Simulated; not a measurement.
**6 guesses for BiSb4 and where they end**

Level of theory: DFT PBE, scalar-relativistic, plane waves, PAW. All cells share a 420 eV cutoff and Γ-centred k meshes spaced about 0.3 Å⁻¹ or finer (0.25 for metals, 2π included). No spin polarisation in the final relaxations.

Each guess was relaxed in cell and atoms at zero pressure, within the symmetry of its start. All energies are static (0 K, no zero-point motion). Coordination counts Sb atoms around Bi (those within 1.25 times the shortest such distance or 1.15 times the sum of covalent radii, 1.27 where that leaves under three; a plus sign parts nearer from farther groups; the shortest distance is added where it exceeds 1.18 times the sum of covalent radii).

| guess | made from | start group | V start (Å³/atom) | end group | V end (Å³/atom) | coordination at the end | gap on mesh (eV) | E over the lowest end (meV/atom) |
| --- | --- | --- | --- | --- | --- | --- | --- | --- |
| 1 | random cell | P4/mmm | 30.8 | P4/mmm | 32.3 | Bi 8 | 0 | 112 |
| 2 | random cell | Amm2 | 36.8 | Amm2 | 32.5 | Bi 8 | 0 | 111 |
| 3 | NbTe4 type | P4/mcc | 29.9 | P4/mcc | 29.9 | Bi 8 from 3.6 Å | 0 | 141 |
| 4 | random cell | P4mm | 36.4 | ? | ? | ? | ? | ? |
| 5 | Tl4Sn type | R-3m | 28.4 | R-3m | 31.1 | Bi 6 | 0 | 0 |
| 6 | HoAu4 type | I4/m | 26.6 | I4/m | 30.8 | Bi 4+8 | 0 | 113 |

Guess 4 as it starts:

```xyz
5
Lattice="5.2067 0.0000 0.0000 0.0000 5.2067 0.0000 0.0000 0.0000 6.7176" Properties=species:S:1:pos:R:3 pbc="T T T"
Sb    2.6033    2.6033    0.0446
Sb    2.6033    0.0000    4.1416
Sb    0.0000    2.6033    4.1416
Sb    2.6033    2.6033    3.9444
Bi    0.0000    0.0000    2.3981
```

Question: Fill in the missing row: what does this guess relax into, and where does it rank?

Answer: It ends in space group P4mm (No. 99), with a = 5.505 Å, c = 6.311 Å, 38.3 Å³/atom and no gap. It lies 190 meV/atom over the lowest end, above guess 3 and so the highest of the set. Counting Sb atoms around Bi, this end has Bi 4 and the lowest (guess 5) has Bi 6.

```cif
data_structure
_symmetry_space_group_name_H-M 'P4mm'
_symmetry_Int_Tables_number 99
_cell_length_a 5.5051
_cell_length_b 5.5051
_cell_length_c 6.3110
_cell_angle_alpha 90.000
_cell_angle_beta 90.000
_cell_angle_gamma 90.000
_cell_volume 191.27
loop_
_atom_site_label
_atom_site_type_symbol
_atom_site_symmetry_multiplicity
_atom_site_Wyckoff_symbol
_atom_site_fract_x
_atom_site_fract_y
_atom_site_fract_z
_atom_site_occupancy
Sb1 Sb 1 b 0.50000 0.50000 0.92358 1
Sb2 Sb 2 c 0.50000 0.00000 0.68734 1
Sb3 Sb 1 b 0.50000 0.50000 0.42220 1
Bi1 Bi 1 a 0.00000 0.00000 0.46338 1
```

Energies over the elements count from the elements' standard structures at the same level, with no fitted energy shifts.

Question: Is the lowest end bound against the elements?

Answer: No: its formation energy is +0.05 eV/atom. The separate elements lie lower, so it is unstable against them.

The k mesh leaves some 4 meV/atom of noise in the energy of each metallic cell. Spin–orbit coupling, which can matter for Bi and Sb, is left out. Cells relaxed within their symmetry can be saddle points. A lower structure may well exist outside this small set. Some types were kept out of the candidates beforehand, so the set may lack a known form.

Cost: 12 of the runs behind this (inputs of 5 to 10 atoms; 1 unconverged or failed) lasted 41 s to 6.7 min of wall time each (median 1.7 min), on one thread of Arm Neoverse V2. Launch command: `dft run input.yaml --threads 1 --pin off --max-ram 2560MiB --backend cpu --events-out ev --progress --plain --runs-dir out`. The hosts were shared with other jobs. The program was a development build.
